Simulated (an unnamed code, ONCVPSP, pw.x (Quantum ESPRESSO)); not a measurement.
Pm: does the ONCV potential hold in the solid?

| Item | Value |
| --- | --- |
| Element | promethium |
| Generator | ONCVPSP 4.0.1.1 (patched build) |
| Type | optimised norm-conserving Vanderbilt (ONCV) |
| Functional | LDA (Perdew-Wang 92) |
| Relativity | scalar-relativistic |
| Frozen core | [Kr] 4d10 |
| Valence charge | 15 |
| Reference configuration | 4f5 5s2 5p6 6s2 |
| Partial waves | 5s+6s: rc 2.60 bohr, ncon 3, nbas 7, qcut 4.4 1/bohr, 2 projectors; 5p: rc 2.50 bohr, ncon 4, nbas 7, qcut 4.6 1/bohr, 2 projectors, debl 2.8 Ha; d scattering state at 0.02 Ha: rc 2.15 bohr, ncon 4, nbas 9, qcut 4.7 1/bohr, 2 projectors, debl 0.5 Ha; 4f: rc 1.50 bohr, ncon 3, nbas 8, qcut 12.2 1/bohr, 2 projectors, debl 3.6 Ha |
| Local potential | polynomial inside 1.45 bohr (lpopt 2, dvloc0 0 Ha) |
| Core correction | none |

In the d channel the program set the typed energies aside and used 0.050, 0.550 Ha.

Atomic tests: cutoffs needed: 58 Ha and 65 Ha (the cutoffs (Ha) at which the residual kinetic energy of the hardest occupied pseudo-wave falls to 1 and 0.1 mHa per electron); ghost test: no bound ghost flagged; no localised positive-energy state flagged; configuration tests: tests left out (the all-electron energies of this program are off by 10 to 40 meV for near-neutral 4f atoms).

Crystal test: sc Pm in pw.x 7.5, no spin, 13³ k-points, Fermi–Dirac smearing 0.01 Ry, cutoffs 155/620 Ry. The reference is all-electron LAPW (unnamed code) with the same functional, mesh and smearing; V0 and B0 come from Birch–Murnaghan fits to the pressures at five volumes. Errors are pseudo minus all-electron; Δ is the rms difference of the E(V) curves that follow from these fits, minima aligned, over ±6 % about the mean V0. Mesh and smearing are coarse, so the numbers serve the comparison and aren't converged zero-temperature values; the lattice is a test structure that the element need not adopt. Spin polarisation and strong correlation are left out, which matters for this element.

All-electron: a0 = 2.518 Å (V0 = 15.97 Å³/atom), B0 = 171.4 GPa.

**Question.** How far does the potential miss the all-electron equation of state?

**Answer.** mean pressure error (GPa): +2.04; a0 (Å): 2.530; a0 error (%): +0.46; B0 error (%): -17.8; Δ (meV/atom): 7.6. The largest radius (2.60 bohr) exceeds half the bond length (2.38 bohr), so the spheres overlap, which is one possible source of error among others. This is a poor potential for the solid. Atomic configuration tests: tests left out (the all-electron energies of this program are off by 10 to 40 meV for near-neutral 4f atoms).

```json
{"V (Å³/atom)": "15.141", "P all-electron (GPa)": "10.97", "P pseudo (GPa)": "12.38"}
{"V (Å³/atom)": "15.540", "P all-electron (GPa)": "5.22", "P pseudo (GPa)": "6.85"}
{"V (Å³/atom)": "15.938", "P all-electron (GPa)": "0.36", "P pseudo (GPa)": "2.37"}
{"V (Å³/atom)": "16.336", "P all-electron (GPa)": "-3.61", "P pseudo (GPa)": "-1.20"}
{"V (Å³/atom)": "16.735", "P all-electron (GPa)": "-6.78", "P pseudo (GPa)": "-4.05"}
```

**Question.** At the middle volume, how do free energy and pressure move when the wave cutoff is lowered (ecutrho kept at four times it)?

**Answer.**

```csv
cutoff (Ry),shift of F (meV/atom),shift of P (GPa)
70,+20368.8,-586.71
93,+3059.0,-209.21
124,+32.9,-5.36
```

Input at the middle volume:

```
&control
  calculation='scf', prefix='x', pseudo_dir='./', outdir='./tmp', tstress=.true., disk_io='none'
/
&system
  ibrav=0, nat=1, ntyp=1, ecutwfc=155, ecutrho=620, nbnd=15,
  occupations='smearing', smearing='fd', degauss=0.01
/
&electrons
  conv_thr=1e-09, mixing_beta=0.4, electron_maxstep=70
/
ATOMIC_SPECIES
Pm 1.0 Pm.UPF
CELL_PARAMETERS angstrom
  2.51658309 0.00000000 0.00000000
  0.00000000 2.51658309 0.00000000
  0.00000000 0.00000000 2.51658309
ATOMIC_POSITIONS crystal
Pm 0.0000 0.0000 0.0000
K_POINTS automatic
13 13 13 0 0 0
```

```bash
pw.x < Pm.scf.in > Pm.scf.out
```

Lines of the output:

```
Message from routine setup:
     using ibrav=0 with symmetry is DISCOURAGED, use correct ibrav instead
     lattice parameter (alat)  =       4.7557  a.u.
     unit-cell volume          =     107.5550 (a.u.)^3
     number of electrons       =        15.00
     number of Kohn-Sham states=           15
     kinetic-energy cutoff     =     155.0000  Ry
     charge density cutoff     =     620.0000  Ry
     scf convergence threshold =      1.0E-09
     Exchange-correlation= SLA  PW   NOGX NOGC
     number of k points=    84  Fermi-Dirac smearing, width (Ry)=  0.0100
     iteration #  1     ecut=   155.00 Ry     beta= 0.40
     total energy              =    -135.57335072 Ry
     estimated scf accuracy    <       3.04016861 Ry
     iteration #  2     ecut=   155.00 Ry     beta= 0.40
     total energy              =    -136.25493667 Ry
     estimated scf accuracy    <       4.07798174 Ry
     iteration #  3     ecut=   155.00 Ry     beta= 0.40
     total energy              =    -136.73551006 Ry
     estimated scf accuracy    <       0.00495906 Ry
     iteration #  4     ecut=   155.00 Ry     beta= 0.40
     total energy              =    -136.73843123 Ry
     estimated scf accuracy    <       0.00247514 Ry
     iteration #  5     ecut=   155.00 Ry     beta= 0.40
     total energy              =    -136.73733370 Ry
     estimated scf accuracy    <       0.00025302 Ry
     iteration #  6     ecut=   155.00 Ry     beta= 0.40
     total energy              =    -136.73929260 Ry
     estimated scf accuracy    <       0.00050567 Ry
     iteration #  7     ecut=   155.00 Ry     beta= 0.40
     total energy              =    -136.73930823 Ry
     estimated scf accuracy    <       0.00124895 Ry
     iteration #  8     ecut=   155.00 Ry     beta= 0.40
     total energy              =    -136.73931658 Ry
     estimated scf accuracy    <       0.00032044 Ry
     iteration #  9     ecut=   155.00 Ry     beta= 0.40
     total energy              =    -136.73942294 Ry
     estimated scf accuracy    <       0.00001478 Ry
     iteration # 10     ecut=   155.00 Ry     beta= 0.40
     total energy              =    -136.73941317 Ry
     estimated scf accuracy    <       0.00002187 Ry
     iteration # 11     ecut=   155.00 Ry     beta= 0.40
     total energy              =    -136.73943998 Ry
     estimated scf accuracy    <       0.00000024 Ry
     iteration # 12     ecut=   155.00 Ry     beta= 0.40
     total energy              =    -136.73944007 Ry
     estimated scf accuracy    <       0.00000003 Ry
     iteration # 13     ecut=   155.00 Ry     beta= 0.40
     total energy              =    -136.73944010 Ry
     estimated scf accuracy    <       0.00000005 Ry
     iteration # 14     ecut=   155.00 Ry     beta= 0.40
     total energy              =    -136.73944014 Ry
     estimated scf accuracy    <          2.4E-09 Ry
     iteration # 15     ecut=   155.00 Ry     beta= 0.40
     the Fermi energy is    25.5922 ev
!    total energy              =    -136.73944014 Ry
     estimated scf accuracy    <          4.2E-10 Ry
     smearing contrib. (-TS)   =      -0.02021195 Ry
     The total energy is F=E-TS. E is the sum of the following terms:
     one-electron contribution =      -6.82629066 Ry
     hartree contribution      =      21.08092876 Ry
     xc contribution           =     -16.73531726 Ry
     ewald contribution        =    -134.23854903 Ry
     convergence has been achieved in  15 iterations
          total   stress  (Ry/bohr**3)                   (kbar)     P=       23.69
     Message from routine punch:
     Nothing written, as per user request (disk_io='none')
```

The run at the middle volume (84 k-points, 15 iterations) took about 67 s on one core of a shared host (Neoverse-V2, 32 threads, 247 GiB, load 10).
